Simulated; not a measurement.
**BP (wurtzite) under strain**

BP built on the wurtzite prototype, relaxed with r2SCAN in a PAW code. It is hexagonal, P6_3mc (No. 186); a = 3.191 Å, c = 5.295 Å in the conventional setting, 11.67 Å³ an atom. B is surrounded by 4 P at 1.96–1.98 Å; P is surrounded by 4 B at 1.96–1.98 Å.

The axes x, y and z are those of this cell:
```
CELL_PARAMETERS angstrom
3.19081 0.00000 0.00000
-1.59541 2.76333 0.00000
0.00000 0.00000 5.29537
ATOMIC_POSITIONS crystal
B 0.33333 0.66667 0.00043
B 0.66667 0.33333 0.50043
P 0.33333 0.66667 0.37457
P 0.66667 0.33333 0.87457
```

Unstrained: The PBE gap is indirect, 1.038 eV (Γ to K), below the direct gap of 2.745 eV at Γ. The r2SCAN gap is indirect, 1.192 eV (Γ to K), below the direct gap of 2.902 eV at Γ. HSE06 gives an indirect gap of 1.701 eV, from Γ to K; the least direct gap is 3.625 eV at Γ. Meshes: PBE 12×12×6, r2SCAN 12×12×6, HSE06 6×6×4. Strains are changes of length per length, and xy shears are angles. After each strain the atoms were relaxed again with r2SCAN within the symmetry that the strain leaves, so tilts or polar shifts that break it weren't tested; points keep the names that they have in the unstrained zone. All values are calculated for a non-magnetic cell, which may be hypothetical.

Changes of the least gap in eV (an overlap counts as a negative gap):

| strain | volume change (%) | space group | PBE | r2SCAN | HSE06 | energy rise, r2SCAN (meV/atom) |
| --- | --- | --- | --- | --- | --- | --- |
| xy shear, engineering strain (angle) -2.0 % | 0.0 | P2_1 | -0.139 | -0.130 | -0.096 | 2.7 |
| isotropic +2.5 % on every length | +7.7 | P6_3mc | +0.273 | +0.295 | +0.330 | 32.4 |
| uniaxial +2.5 % along x | +2.5 | Cmc2_1 | -0.253 | -0.254 | -0.216 | 9.3 |

Xy shear, engineering strain (angle) -2.0 %. HSE06: the gap goes from 1.701 to 1.605 eV (-0.096 eV); the edges move from Γ → K to Γ → M [(1/2, 0, 0)]; with r2SCAN the top three valence levels at Γ, grouped 2+1 from the top over 468 meV, become 1+1+1 over 562 meV. Stress change with r2SCAN, compression positive: xx +0.03, yy +0.10, zz -0.01, xy +3.70 GPa.

Isotropic +2.5 % on every length. HSE06: the gap goes from 1.701 to 2.031 eV (+0.330 eV); the edges move from Γ → K to Γ → M; with r2SCAN the top three valence levels at Γ, grouped 2+1 from the top over 468 meV, become 2+1 over 384 meV. Stress change with r2SCAN, compression positive: xx -10.84, yy -10.84, zz -11.07 GPa.

Uniaxial +2.5 % along x, other directions held. HSE06: the gap goes from 1.701 to 1.485 eV (-0.216 eV); the edges move from Γ → K to Γ → M [(0, 1/2, 0)]; the M points, equivalent before, split by 434 meV, and the conduction bottom lies at those like (0, 1/2, 0); with r2SCAN the top three valence levels at Γ, grouped 2+1 from the top over 468 meV, become 1+1+1 over 473 meV. Stress change with r2SCAN, compression positive: xx -9.91, yy -1.34, zz -0.47 GPa.

The meshes of the hybrids are coarse, so their gaps aren't converged to the digits shown.

The splittings at Γ are without spin-orbit coupling, which regroups them where it is of like size or larger.

Wall-clock times with 4 atoms in the input: PBE single point (4 runs), 9.6 to 28 s each; r2SCAN single point (4 runs), 17 to 52 s each; HSE06 single point (4 runs), 2.9 to 4.4 min each. They ran on 2 threads (processor not recorded). Launch command: `dft run input.yaml --threads 2 --pin off --max-ram 2211MiB --backend cpu --events-out ev --progress --plain --runs-dir out`. Each time covers all that its run computed. The program was a development build.
